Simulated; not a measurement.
Theory: DFT PBE, scalar-relativistic, plane waves, PAW. Several structures of Al₂Ru₃ were relaxed, and the powder pattern of one of them was computed from 10° to 70° in 2θ (λ = 1.5406 Å; lines under 1 % are left out).

Cu Kα1 powder pattern (kinematic, no thermal factors).
| 2θ (°) | relative intensity |
| --- | --- |
| 17.57 | 14 |
| 24.22 | 69 |
| 30.08 | 23 |
| 42.61 | 81 |
| 43.50 | 100 |
| 46.42 | 7 |
| 49.61 | 9 |
| 53.04 | 4 |
| 54.55 | 3 |
| 56.68 | 1 |
| 62.53 | 33 |
| 67.42 | 7 |

Problem. Which structure gives it?
A. Space group P-3m1 (No. 164), trigonal, a = 4.106 Å, c = 5.132 Å. Around Al lie 8 Ru at 2.48–2.65 Å and 3 Al at 2.83 Å; Ru on a site of symmetry 3m has 5 Al at 2.48–2.65 Å, 3 Ru at 2.74 Å and 3 Ru at 3.02 Å; Ru on a site of symmetry -3m has 6 Al at 2.49 Å and 6 Ru at 3.02 Å.
B. Space group P-6m2 (No. 187), hexagonal, a = 4.240 Å, c = 5.043 Å. Al on its first site has 2 Ru at 2.52 Å and 6 Ru at 2.72 Å; Al on its second site has 3 Ru at 2.45 Å and 6 Ru at 2.79 Å; Ru on a site of symmetry 3m is surrounded by 1 Ru at 2.37 Å, 4 Ru at 2.68–2.79 Å and 6 Al at 2.72–2.79 Å; 1 more site not described.
C. Space group P-4m2 (No. 115), tetragonal, a = 2.766 Å, c = 9.650 Å. Al has 6 Ru at 2.56–2.67 Å and 4 Al at 2.77 Å; Ru on a site of symmetry 2mm has 4 Ru at 2.60 Å, 4 Al at 2.67 Å and 4 Ru at 2.77 Å; Ru on a site of symmetry -4m2 has 4 Al at 2.56 Å and 4 Ru at 2.77 Å.

Solution. B. Its strongest line, at 2θ = 43.50°, has d = λ/(2 sin θ) = 2.079 Å and is the (1 0 2) reflection of the conventional P-6m2 cell with a = 4.240 Å, c = 5.043 Å. The others have their strongest lines at 30.6° (A); 37.4° (C).

The cells needn't be stable.
